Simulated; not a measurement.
An ordered 4-atom cell of ScAlN2 on the wurtzite lattice (P3m1), relaxed with r2SCAN, was run under altered settings. All numbers are computed, without spin polarisation but where a row says otherwise.

```
Al Sc N
1.0
     3.32230    0.00000    0.00000
    -1.66115    2.87719    0.00000
     0.00000    0.00000    5.16664
Al Sc N
1 1 2
Direct
  0.33333 0.66667 0.99899
  0.66667 0.33333 0.48570
  0.33333 0.66667 0.36206
  0.66667 0.33333 0.90325
```

The base run's other keys:
```yaml
kpoints:
  mp_grid: { grid: [6, 6, 4] }
hamiltonian:
  xc: r2scan
scf:
  occupations: { method: fixed }
  n_extra_bands: 5
```

It takes 8 iterations with 1243 plane waves at 500 eV and 24 k points, and leaves a mean stress of 0.00 GPa. The gap over this mesh is 3.610 eV. It ran on 4 threads of Arm Neoverse N1 (shared host).

Outcomes, with energy and stress as changes against the base:

| setting | outcome | ΔF (meV/atom) | Δ mean stress (GPa) | gap on the mesh (eV) | iterations | wall time |
| --- | --- | --- | --- | --- | --- | --- |
| crystal.symmetry.detect: false | converged | 0.0 | 0.00 | 3.610 | 8 | 7.4 s |
| basis.ecutrho_ratio: 12 | converged | 0.0 | 0.00 | 3.610 | 8 | 5.1 s |
| hamiltonian.xc: lda (cutoff then 420 eV) | converged | – | -5.59 | 3.095 | 8 | 1.1 s |
| basis.ecutwfc: 750 | converged | -2.2 | -0.01 | 3.610 | 8 | 4.8 s |
| scf.occupations: fermi_dirac 0.05 | converged | 0.0 | 0.00 | 3.610 | 8 | 3 s |
| scf.n_extra_bands: 0 | converged | 0.0 | 0.00 | 3.610 | 8 | 2.7 s |
| scf.occupations: methfessel_paxton 0.05 | converged | 0.0 | 0.00 | 3.610 | 8 | 3 s |
| scf.occupations: methfessel_paxton 0.5 | converged | 0.0 | 0.00 | 3.610 | 8 | 2.9 s |
| hamiltonian.pseudopotentials: nc (cutoff then 1290 eV) | converged | – | -0.03 | 3.615 | 11 | 10 s |
| kpoints.mp_grid.grid: [2, 2, 2] | converged | +169 | +1.00 | 3.990 | 8 | 1.4 s |
| scf.occupations: cold 0.001 | converged | 0.0 | 0.00 | 3.610 | 8 | 3 s |
| scf.mixing.ndim: 1 | converged | 0.0 | 0.00 | 3.610 | 19 | 4.5 s |
| scf.mixing.preconditioner: resta | converged | 0.0 | 0.00 | 3.610 | 7 | 2.8 s |
| scf.mixing.beta: 0.005 | converged | 0.0 | 0.00 | 3.610 | 14 | 3.8 s |

A dash marks a value that wasn't obtained or can't be compared. Stress is positive in compression. The base took 2.9 s.

- hamiltonian.xc: lda. The cutoff follows the functional, from 500 to 420 eV. The mean stress moves by -5.59 GPa and the gap on the mesh by -0.515 eV (to 3.095). It's another functional on the same cell, so totals aren't comparable.
- basis.ecutwfc: 750. 2321 plane waves in place of 1243. The free energy moves by -2.2 meV an atom, the mean stress by -0.01 GPa and the gap on the mesh by 0.000 eV (to 3.610). The base cutoff was converged to that degree.
- hamiltonian.pseudopotentials: nc. Another set of potentials replaces the default one; the cutoff becomes 1290 eV and the cell holds 24 electrons (base 24). The mean stress moves by -0.03 GPa and the gap on the mesh by +0.005 eV (to 3.615). Totals and absolute levels hang on the potentials; gap and stress can be compared.
- kpoints.mp_grid.grid: [2, 2, 2]. The free energy moves by +169 meV an atom, the mean stress by +1.00 GPa (single components by up to 2.6) and the gap on the mesh by +0.380 eV (to 3.990). The gap changes mostly because other points are sampled; a mesh that misses a band edge overestimates it. The mesh is too coarse.

Within 1 meV an atom, 0.1 GPa and 0.005 eV of the base stay: crystal.symmetry.detect: false; basis.ecutrho_ratio: 12; scf.occupations: fermi_dirac 0.05; scf.n_extra_bands: 0; scf.occupations: methfessel_paxton 0.05; scf.occupations: methfessel_paxton 0.5; scf.occupations: cold 0.001; scf.mixing.ndim: 1; scf.mixing.preconditioner: resta; scf.mixing.beta: 0.005.
